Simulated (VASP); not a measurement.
# TlCl (Fm-3m) in VASP: density of states with PBE

Aim: the density of states of TlCl with PBE.

All numbers are computed with VASP 6.6.1; they aren't measurements. Logs are shortened: lines on timing, memory, paths and dates and some standing lists are left out, and cuts for length are marked.

## 1. The crystal as given

The structure is cubic, space group Fm-3m (No. 225). The conventional cell has a = 6.531 Å, b = 6.531 Å, c = 6.531 Å, α = 90.00°, β = 90.00°, γ = 90.00°. Tl (site symmetry m-3m) has 6 Cl at 3.27 Å as nearest neighbours. Cl (site symmetry m-3m) has 6 Tl at 3.27 Å as nearest neighbours.

The cell was built by a generator and needn't be a form met in nature.

## 2. Density of states, PBE

Input file POSCAR:

```
TlCl
1.0
    0.0000000000      3.2655121457      3.2655121457
    3.2655121457      0.0000000000      3.2655121457
    3.2655121457      3.2655121457      0.0000000000
Tl Cl
1 1
Direct
    0.0000000000      0.0000000000      0.0000000000
    0.5000000000      0.5000000000      0.5000000000
```

Input file INCAR.step1:

```
SYSTEM = TlCl
ALGO = Normal
EDIFF = 1E-7
ENCUT = 520
GGA = PE
ISIF = 2
ISMEAR = 0
LASPH = .True.
LCHARG = .True.
LREAL = .False.
LWAVE = .False.
NBANDS = 17
NELM = 100
PREC = Accurate
SIGMA = 0.02
```

Input file KPOINTS.step1:

```
k-points
0
Gamma
  8 8 8
  0 0 0
```

Input file INCAR.step2:

```
SYSTEM = TlCl
ALGO = Normal
EDIFF = 1E-7
ENCUT = 520
GGA = PE
ICHARG = 11
ISIF = 2
ISMEAR = -5
LASPH = .True.
LCHARG = .False.
LORBIT = 10
LREAL = .False.
LWAVE = .False.
NBANDS = 17
NEDOS = 2001
NELM = 100
PREC = Accurate
SIGMA = 0.02
```

Input file KPOINTS.step2:

```
k-points
0
Gamma
  12 12 12
  0 0 0
```

Potentials or basis: VASP PAW PBE potentials, release 64 (Tl_d, Cl).

On the command line:

```console
$ cat potpaw_PBE.64/Tl_d/POTCAR potpaw_PBE.64/Cl/POTCAR > POTCAR
$ cp INCAR.step1 INCAR
$ cp KPOINTS.step1 KPOINTS
$ mpirun -np 1 vasp_std > vasp.out
$ cp INCAR.step2 INCAR
$ cp KPOINTS.step2 KPOINTS
$ mpirun -np 1 vasp_std > vasp.out
```

OUTCAR:

```text
SYSTEM = TlCl
   EDIFF = 1E-7
   ENCUT = 520
   GGA = PE
   ICHARG = 11
   ISIF = 2
   ISMEAR = -5
   LASPH = .True.
   LORBIT = 10
   LREAL = .False.
   NELM = 100
   PREC = Accurate

 ion  position               nearest neighbor table
   1  0.000  0.000  0.000-   2 3.27   2 3.27   2 3.27   2 3.27   2 3.27   2 3.27
   2  0.500  0.500  0.500-   1 3.27   1 3.27   1 3.27   1 3.27   1 3.27   1 3.27

  LATTYP: Found a face centered cubic cell.
 ALAT       =     6.5310242914

  Lattice vectors:

 A1 = (   0.0000000000,   3.2655121457,   3.2655121457)
 A2 = (   3.2655121457,   0.0000000000,   3.2655121457)
 A3 = (   3.2655121457,   3.2655121457,   0.0000000000)

Analysis of symmetry for initial positions (statically):
=====================================================================
 Subroutine PRICEL returns:
 Original cell was already a primitive cell.

 Routine SETGRP: Setting up the symmetry group for a
 face centered cubic supercell.

 Subroutine GETGRP returns: Found 48 space group operations
 (whereof 48 operations were pure point group operations)
 out of a pool of 48 trial point group operations.

The static configuration has the point symmetry O_h .

Analysis of symmetry for dynamics (positions and initial velocities):
=====================================================================
 Subroutine PRICEL returns:
 Original cell was already a primitive cell.

 Routine SETGRP: Setting up the symmetry group for a
 face centered cubic supercell.

 Subroutine GETGRP returns: Found 48 space group operations
 (whereof 48 operations were pure point group operations)
 out of a pool of 48 trial point group operations.

The dynamic configuration has the point symmetry O_h .

 Subroutine INISYM returns: Found 48 space group operations
 (whereof 48 operations are pure point group operations),
 and found     1 'primitive' translations

----------------------------------------------------------------------------------------

                                     Primitive cell

  volume of cell :      69.6440

  direct lattice vectors                    reciprocal lattice vectors
     0.000000000  3.265512146  3.265512146    -0.153115339  0.153115339  0.153115339
     3.265512146  0.000000000  3.265512146     0.153115339 -0.153115339  0.153115339
     3.265512146  3.265512146  0.000000000     0.153115339  0.153115339 -0.153115339

  length of vectors
     4.618131565  4.618131565  4.618131565     0.265203547  0.265203547  0.265203547

  position of ions in fractional coordinates (direct lattice)
     0.000000000  0.000000000  0.000000000
     0.500000000  0.500000000  0.500000000

  ion indices of the primitive-cell ions
   primitive index   ion index
                 1           1
                 2           2

----------------------------------------------------------------------------------------

 KPOINTS: k-points

Automatic generation of k-mesh.
 Grid dimensions read from file:
 generate k-points for:   12   12   12

 Generating k-lattice:

  Cartesian coordinates                     Fractional coordinates (reciprocal lattice)
    -0.012759612  0.012759612  0.012759612     0.083333333  0.000000000  0.000000000
     0.012759612 -0.012759612  0.012759612     0.000000000  0.083333333  0.000000000
     0.012759612  0.012759612 -0.012759612     0.000000000  0.000000000  0.083333333

  Length of vectors
     0.022100296  0.022100296  0.022100296

  Shift w.r.t. Gamma in fractional coordinates (k-lattice)
     0.000000000  0.000000000  0.000000000

 TETIRR: Found    247 inequivalent tetrahedra from    10368

 Subroutine IBZKPT returns following result:
 ===========================================

 Found     72 irreducible k-points:

 Following reciprocal coordinates:
            Coordinates               Weight
  0.000000  0.000000  0.000000      1.000000
  0.083333  0.000000  0.000000      8.000000
  0.166667  0.000000  0.000000      8.000000
  0.250000  0.000000  0.000000      8.000000
  0.333333  0.000000  0.000000      8.000000
  0.416667  0.000000  0.000000      8.000000
[... 16 lines left out ...]
  0.500000  0.166667  0.000000     24.000000
 -0.416667  0.166667  0.000000     24.000000
 [... further k-points ...]
   k-points           NKPTS =     72   k-points in BZ     NKDIM =     72   number of bands    NBANDS=     17
   number of dos      NEDOS =   2001   number of ions     NIONS =      2
   total plane-waves  NPLWV =  46656
   dimension x,y,z NGX =    36 NGY =   36 NGZ =   36
   dimension x,y,z NGXF=    72 NGYF=   72 NGZF=   72
   ions per type =               1   1
   NGX,Y,Z   is equivalent  to a cutoff of  12.96, 12.96, 12.96 a.u.
   NGXF,Y,Z  is equivalent  to a cutoff of  25.92, 25.92, 25.92 a.u.
 SYSTEM =  TlCl
   PREC   = accura    normal or accurate (medium, high low for compatibility)
   ISTART =      0    job   : 0-new  1-cont  2-samecut
   ICHARG =     11    charge: 1-file 2-atom 10-const
   ISPIN  =      1    spin polarized calculation?
   LNONCOLLINEAR =      F non collinear calculations
   LSORBIT =      F    spin-orbit coupling
   LASPH  =      T    aspherical Exc in radial PAW
   ENCUT  =  520.0 eV  38.22 Ry    6.18 a.u.   8.59  8.59  8.59*2*pi/ulx,y,z
   NELM   =    100;   NELMIN=  2; NELMDL=  0     # of ELM steps
   EDIFF  = 0.1E-06   stopping-criterion for ELM
   LREAL  =      F    real-space projection
   EDIFFG = 0.1E-05   stopping-criterion for IOM
   NSW    =      0    number of steps for IOM
   IBRION =     -1    ionic relax: 0-MD 1-quasi-New 2-CG
   NFREE  =      0    steps in history (QN), initial steepest desc. (CG)
   ISIF   =      2    stress and relaxation
   ISYM   =      2    0-nonsym 1-usesym 2-fastsym
   POTIM  = 0.5000    time-step for ionic-motion
   TEBEG  =    0.0;   TEEND  =   0.0 temperature during run
   PSTRESS=    0.0 pullay stress
   NELECT =      20.0000    total number of electrons
   NUPDOWN=      -1.0000    fix difference up-down
   EMIN   =  10.00;   EMAX   =-10.00  energy-range for DOS
   EFERMI =   0.00;   METHOD = LEGACY
   ISMEAR =    -5;   SIGMA  =   0.02  broadening in eV -4-tet -1-fermi 0-gaus
   EFERMI_NEDOS =   21; number of points for ismear=-14 and -15
   IALGO  =     38    algorithm
   IMIX   =      4    mixing-type and parameters
     AMIX     =   0.40;   BMIX     =  1.00
     AMIX_MAG =   1.60;   BMIX_MAG =  1.00
  volume/ion in A,a.u.               =      34.82       234.99
  Fermi-wavevector in a.u.,A,eV,Ry     =   1.080082  2.041060 15.872255  1.166578
  Thomas-Fermi vector in A             =   2.216064
   LORBIT       =     10    0 simple, 1 ext, 2 COOP (PROOUT), +10 PAW based schemes
   GGA     = PE    functional components
   LHFCALC =     F    Hartree Fock is set to
   AEXX    =    0.0000 exact exchange contribution
   IVDW    =     0    specifies the selected vdW correction
   LEPSILON=     F    determine dielectric tensor
   LRPA    =     F    only Hartree local field effects (RPA)
 non-spin polarized calculation
 Fermi weights with tetrahedron method with Bloechl corrections
  energy-cutoff  :      520.00
  volume of cell :       69.64
 maximum number of plane-waves:      1895

 number of electron      20.0000000 magnetization

 Free energy of the ion-electron system (eV)
  ---------------------------------------------------
  ext. energy  EPLUGINS =         0.00000000
  ---------------------------------------------------
  free energy    TOTEN  =        -6.11023477 eV

  energy without entropy =       -6.11023477  energy(sigma->0) =       -6.11023477

 E-fermi :   1.1674     XC(G=0):  -7.9798

 val. band max:        1.1659389442   @ k =   0.5000   0.0000   0.0000
 cond. band min:       3.7298059151   @ k =   0.5000   0.0000   0.0000
 fundamental gap:      2.5638669708
 Fermi energy:         1.1674442834

 k-point     1 :       0.0000    0.0000    0.0000
  band No.  band energies     occupation
      1     -12.4017      2.00000
      2      -8.5276      2.00000
      3      -8.5276      2.00000
      4      -8.5276      2.00000
      5      -8.5083      2.00000
      6      -8.5083      2.00000
[... 9 lines left out ...]
     16      10.2220      0.00000
     17      10.7436      0.00000

 k-point     2 :       0.0833    0.0000    0.0000
  band No.  band energies     occupation
      1     -12.3924      2.00000
      2      -8.5275      2.00000
      3      -8.5261      2.00000
      4      -8.5261      2.00000
      5      -8.5096      2.00000
      6      -8.5096      2.00000
[... 9 lines left out ...]
     16      10.3607      0.00000
     17      11.2959      0.00000

 k-point     3 :       0.1667    0.0000    0.0000
  band No.  band energies     occupation
      1     -12.3670      2.00000
      2      -8.5273      2.00000
      3      -8.5250      2.00000
      4      -8.5250      2.00000
      5      -8.5104      2.00000
      6      -8.5104      2.00000
[... 9 lines left out ...]
     16      10.7034      0.00000
     17      12.3586      0.00000

 k-point     4 :       0.2500    0.0000    0.0000
  band No.  band energies     occupation
      1     -12.3317      2.00000
      2      -8.5302      2.00000
      3      -8.5302      2.00000
      4      -8.5273      2.00000
      5      -8.5049      2.00000
      6      -8.5049      2.00000
[... 9 lines left out ...]
     16      11.1940      0.00000
     17      13.3601      0.00000
[... 343 lines left out ...]
      1     -12.2827      2.00000
      2      -8.5314      2.00000
      3      -8.5246      2.00000
      4      -8.5184      2.00000
      5      -8.4922      2.00000
      6      -8.4878      2.00000
[... 9 lines left out ...]
     16      13.1398      0.00000
     17      13.4351      0.00000

 k-point    23 :       0.5000    0.1667    0.0000
  band No.  band energies     occupation
      1     -12.2654      2.00000
      2      -8.5309      2.00000
      3      -8.5299      2.00000
      4      -8.5179      2.00000
      5      -8.4869      2.00000
      6      -8.4853      2.00000
[... 9 lines left out ...]
     16      13.2331      0.00000
     17      13.2769      0.00000

 k-point    24 :      -0.4167    0.1667    0.0000
  band No.  band energies     occupation
      1     -12.2618      2.00000
      2      -8.5350      2.00000
      3      -8.5289      2.00000
      4      -8.5185      2.00000
      5      -8.4905      2.00000
      6      -8.4810      2.00000
[... 9 lines left out ...]
     16      12.5387      0.00000
     17      13.5235      0.00000

 [... further k-points ...]
[... 5 lines left out ...]
  --------------------------------------------------------------------------------------
  -------------------------------------------------------------------------------------
  Total       -0.0241085     -0.0241085     -0.0241085      0.0000000      0.0000000      0.0000000
  in kB       -0.5546225     -0.5546225     -0.5546225      0.0000000      0.0000000      0.0000000
  external PRESSURE =      -0.5546225 kB  Pullay stress =       0.0000000 kB

 VOLUME and BASIS-vectors are now :
 -----------------------------------------------------------------------------
  energy-cutoff  :      520.00
  volume of cell :       69.64
      direct lattice vectors                 reciprocal lattice vectors
     0.000000000  3.265512146  3.265512146    -0.153115339  0.153115339  0.153115339
     3.265512146  0.000000000  3.265512146     0.153115339 -0.153115339  0.153115339
     3.265512146  3.265512146  0.000000000     0.153115339  0.153115339 -0.153115339

 POSITION                                       TOTAL-FORCE (eV/Angst)
 -----------------------------------------------------------------------------------
      0.00000      0.00000      0.00000         0.000000      0.000000     -0.000000
      3.26551      3.26551      3.26551         0.000000      0.000000      0.000000
 -----------------------------------------------------------------------------------
    total drift:                                0.000000      0.000000      0.000000

  FREE ENERGIE OF THE ION-ELECTRON SYSTEM (eV)
  ---------------------------------------------------
  free  energy   TOTEN  =        -6.1102347716 eV

  energy  without entropy=       -6.1102347716  energy(sigma->0) =       -6.11023477

 total charge

# of ion       s       p       d       tot
------------------------------------------
    1        1.322   0.109   9.669  11.100
    2        1.601   3.501   0.000   5.102
--------------------------------------------------
tot          2.923   3.610   9.669  16.202
```

It took 66 s on 1 thread of Intel Xeon Platinum 8488C (Sapphire Rapids), shared host; peak memory 0.23 GiB.

Results:

```
Valence electrons inside the program's atomic spheres : Tl 11.10; Cl 5.10
```

States per cell in windows of 1 eV (zero at the valence-band top; states under -8 eV left out):
| from (eV) | total | Cl2_p | Tl1_p | Tl1_s | Tl1_d | Cl2_s | Cl2_d |
| --- | --- | --- | --- | --- | --- | --- | --- |
| -8.0 | 0.00 | 0.00 | 0.00 | 0.00 | 0.00 | 0.00 | 0.00 |
| -7.0 | 0.00 | 0.00 | 0.00 | 0.00 | 0.00 | 0.00 | 0.00 |
| -6.0 | 0.00 | 0.00 | 0.00 | 0.00 | 0.00 | 0.00 | 0.00 |
| -5.0 | 1.81 | 0.22 | 0.00 | 0.83 | 0.00 | 0.02 | 0.00 |
| -4.0 | 0.18 | 0.02 | 0.00 | 0.09 | 0.00 | 0.00 | 0.00 |
| -3.0 | 1.21 | 0.62 | 0.04 | 0.01 | 0.01 | 0.00 | 0.00 |
| -2.0 | 3.42 | 1.97 | 0.05 | 0.09 | 0.03 | 0.00 | 0.00 |
| -1.0 | 1.44 | 0.71 | 0.01 | 0.30 | 0.01 | 0.00 | 0.00 |
| 0.0 | 0.00 | 0.00 | 0.00 | 0.00 | 0.00 | 0.00 | 0.00 |
| 1.0 | 0.00 | 0.00 | 0.00 | 0.00 | 0.00 | 0.00 | 0.00 |
| 2.0 | 0.10 | 0.00 | 0.02 | 0.00 | 0.00 | 0.00 | 0.00 |
| 3.0 | 1.03 | 0.06 | 0.26 | 0.01 | 0.00 | 0.03 | 0.00 |
| 4.0 | 1.05 | 0.10 | 0.29 | 0.01 | 0.00 | 0.02 | 0.00 |
| 5.0 | 3.58 | 0.35 | 1.14 | 0.00 | 0.02 | 0.00 | 0.00 |
| 6.0 | 0.30 | 0.02 | 0.11 | 0.00 | 0.00 | 0.00 | 0.00 |
| 7.0 | 0.28 | 0.00 | 0.02 | 0.00 | 0.02 | 0.00 | 0.00 |
